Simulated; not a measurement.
## EuBr₂ (CdCl2-type structure)

Level of theory: DFT, PBE, scalar-relativistic, collinear spin; plane waves to 420 eV with PAW datasets, Γ-centred 10×10×10 mesh, 0.05 eV Gaussian smearing; PAW files: the program's generated set soft_2.

```
CELL_PARAMETERS angstrom
2.26189 1.30590 6.89951
-2.26189 1.30590 6.89951
0.00000 -2.61180 6.89951
ATOMIC_POSITIONS crystal
Eu 0.00000 0.00000 0.00000
Br 0.25709 0.25709 0.25709
Br 0.74291 0.74291 0.74291
```

The cell came from substitution into a structure type; no database entry of this phase was matched, which doesn't show that none exists.

The geometry is fixed. Moments are started on Eu in several ways. q is the propagation vector of an order in a doubled cell, in units of this cell's reciprocal vectors; doubled cells take an equivalent mesh or are counted from a ferromagnetic run in the same cell, unless said otherwise. Energies count from the first row, the state in which the cell was relaxed.

The starts:
- ferromagnetic
- no spin polarisation
- antiparallel, q = (0, 0, 1/2)
- antiparallel, q = (0, 1/2, 1/2)
- antiparallel, q = (1/2, 1/2, 1/2)

Task: Which start ends lowest?

Result: Lowest, alike within 0.5 meV/atom: ferromagnetic; antiparallel, q = (1/2, 1/2, 1/2), though «antiparallel, q = (0, 1/2, 1/2)» and «antiparallel, q = (0, 0, 1/2)» lie within 1.3 meV/atom, too near to part.

```csv
start,largest typed moment (μB),ΔE (meV/atom),gap on the mesh (eV),P (GPa),final spin moments (μB)
ferromagnetic,7.00,0.0,0.95,0.0,Eu 6.88
no spin polarisation,0.00,2507.5,metal,-1.3,none
"antiparallel, q = (0, 0, 1/2)",7.00,1.3,1.07,0.0,"Eu 6.87, -6.87"
"antiparallel, q = (0, 1/2, 1/2)",7.00,1.3,1.06,0.0,"Eu 6.87, -6.87"
"antiparallel, q = (1/2, 1/2, 1/2)",7.00,0.0,1.05,0.0,"Eu 6.88, -6.88"
```

The atoms aren't at rest in: no spin polarisation (forces up to 0.18 eV/Å), so relaxing would lower that row.

The row without spin polarisation prices the pairing of the open shell's electrons, not a magnetic ordering energy.

Only orders that fit these small cells were tried, so the real crystal's order may be another.

Hund's first rule gives Eu²⁺ with 7 f electrons 7 unpaired spins, a spin moment of 7 μB; the run has 6.88 μB on Eu (atomic spheres) and 7.00 f electrons on orthogonalised orbitals. The moment is close to the ion's, so in this run the shell is localised and nearly fully polarised.

Semilocal functionals without a U place occupied f levels too high and empty ones too low, so gaps that touch them come out too small. Spin–orbit coupling is left out. Site moments are of spin, integrated over atomic spheres. The structure is built of weakly bound layers, and this functional has no dispersion term, so their spacing and all that hangs on it (volume, the soft elastic constants, low modes, dielectric constants) are poorly given.

A lower state of the open shells can't be excluded.

Timing: 7 of the runs behind this (inputs of 3 to 6 atoms) took 24 s to 2.5 min of wall time each (median 85 s), on 2 threads of Arm Neoverse V2. Among them: PBE single point (5 runs, 3 to 6 atoms), 24 s to 2 min each; PBE cell relaxation (3 atoms), 2.5 min. Launch command: `dft run input.yaml --threads 2 --pin off --max-ram 2662MiB --backend cpu --events-out ev --progress --plain --runs-dir out`. This isn't a like-for-like benchmark. The hosts were shared, so the times are rough. The program was a development build.
